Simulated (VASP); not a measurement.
Base run

VASP input. INCAR
```
PREC = Accurate
GGA = PE
LASPH = .TRUE.
LREAL = .FALSE.
ADDGRID = .TRUE.
GGA_COMPAT = .FALSE.
ISYM = 0
ISMEAR = -1
SIGMA = 0.15
EDIFF = 1E-8
NELM = 150
NELMIN = 6
ALGO = Normal
ISIF = 2
IBRION = -1
NSW = 0
LMAXMIX = 4
ISPIN = 2
LORBIT = 11
MAGMOM = -5 -5 5 5 0 0 0 0 0 0
ISTART = 0
ICHARG = 2
NBANDS = 61
```

KPOINTS
```
mesh
0
Gamma
3 3 3
0 0 0
```

POSCAR
```
Mn2O3
1.0
    -2.557102    4.462684   -0.036818
    -5.094167    0.011568   -0.063812
    -2.492695    1.486286    4.605474
Mn O
4 6
Direct
  0.196305 0.675086 0.291803
  0.704131 0.155366 0.809033
  0.015185 0.443795 0.919843
  0.533635 0.958160 0.387036
  0.782855 0.885287 0.602245
  0.629572 0.349452 0.108849
  0.306957 0.053445 0.109558
  0.409047 0.581878 0.585073
  0.118199 0.259370 0.594449
  0.926570 0.772253 0.099080
```

Potentials (PBE.64), in the order of POSCAR: Mn_pv O

The cutoff used is 400 eV.

VASP prints the stress at a fixed plane-wave basis, so it holds the Pulay stress of this cutoff.

It gives a pressure of -11.98 GPa and an rms force of 1.082 eV/Å.

(1) What changes with PREC, LASPH, GGA_COMPAT and ADDGRID left at their defaults?

## Answers

(1) The pressure increases by 0.14 GPa, the forces move by 35.8 meV/Å (rms), and the free energy changes by +6.70 meV/atom.

The k-mesh is coarse, so these values belong to this mesh and can lie far from the converged ones. One magnetic order was tried; another may lie lower. At or near VASP's default cutoff a basis error can pull the printed pressure down, by about 1 GPa or less for soft potentials and by 10 GPa or more for hard ones such as O, N and F, so even its sign can be wrong.
